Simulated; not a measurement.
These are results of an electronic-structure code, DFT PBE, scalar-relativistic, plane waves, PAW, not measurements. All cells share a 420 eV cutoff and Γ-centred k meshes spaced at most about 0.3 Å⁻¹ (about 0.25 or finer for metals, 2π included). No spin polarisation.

All energies are static (0 K, no zero-point motion).

Two forms of BeS₄ were relaxed alike.

A.

```cif
data_structure
_symmetry_space_group_name_H-M 'I4/mmm'
_symmetry_Int_Tables_number 139
_cell_length_a 4.4581
_cell_length_b 4.4581
_cell_length_c 7.5388
_cell_angle_alpha 90.000
_cell_angle_beta 90.000
_cell_angle_gamma 90.000
_cell_volume 149.83
loop_
_atom_site_label
_atom_site_type_symbol
_atom_site_symmetry_multiplicity
_atom_site_Wyckoff_symbol
_atom_site_fract_x
_atom_site_fract_y
_atom_site_fract_z
_atom_site_occupancy
Be1 Be 2 a 0.00000 0.00000 0.00000 1
S1 S 4 e 0.00000 0.00000 0.32041 1
S2 S 4 c 0.00000 0.50000 0.00000 1
```

B.

```cif
data_structure
_symmetry_space_group_name_H-M 'P4/mmm'
_symmetry_Int_Tables_number 123
_cell_length_a 5.0398
_cell_length_b 5.0398
_cell_length_c 3.3678
_cell_angle_alpha 90.000
_cell_angle_beta 90.000
_cell_angle_gamma 90.000
_cell_volume 85.54
loop_
_atom_site_label
_atom_site_type_symbol
_atom_site_symmetry_multiplicity
_atom_site_Wyckoff_symbol
_atom_site_fract_x
_atom_site_fract_y
_atom_site_fract_z
_atom_site_occupancy
Be1 Be 1 c 0.50000 0.50000 0.00000 1
S1 S 4 k 0.25352 0.25352 0.50000 1
```

Task: Which would you expect to be lower, and how large is the difference?

Result: B is lower, by 111 meV/atom. A has space group I4/mmm (No. 139), 15.0 Å³/atom and no gap on its mesh; B has space group P4/mmm (No. 123), 17.1 Å³/atom and no gap. Counting S atoms around Be (those within 1.25 times the shortest such distance or 1.15 times the sum of covalent radii, 1.27 where that leaves under three; the shortest distance is added where it exceeds 1.18 times the sum of covalent radii), A has Be 6 and B has Be 8 from 2.4 Å. The lower one is the more open, so pressure narrows the difference. Even the lower one lies +0.28 eV/atom against the reference forms of the elements (uncorrected), so neither is stable at this level. Both come from invented guesses. The lowest form computed isn't among them: it has space group Cmmm (No. 65), 28.0 Å³/atom and lies 92 meV/atom below the best shown.

Cells relaxed within their symmetry can be saddle points. Some candidate types were left out of the draw beforehand, so a known form may be missing.
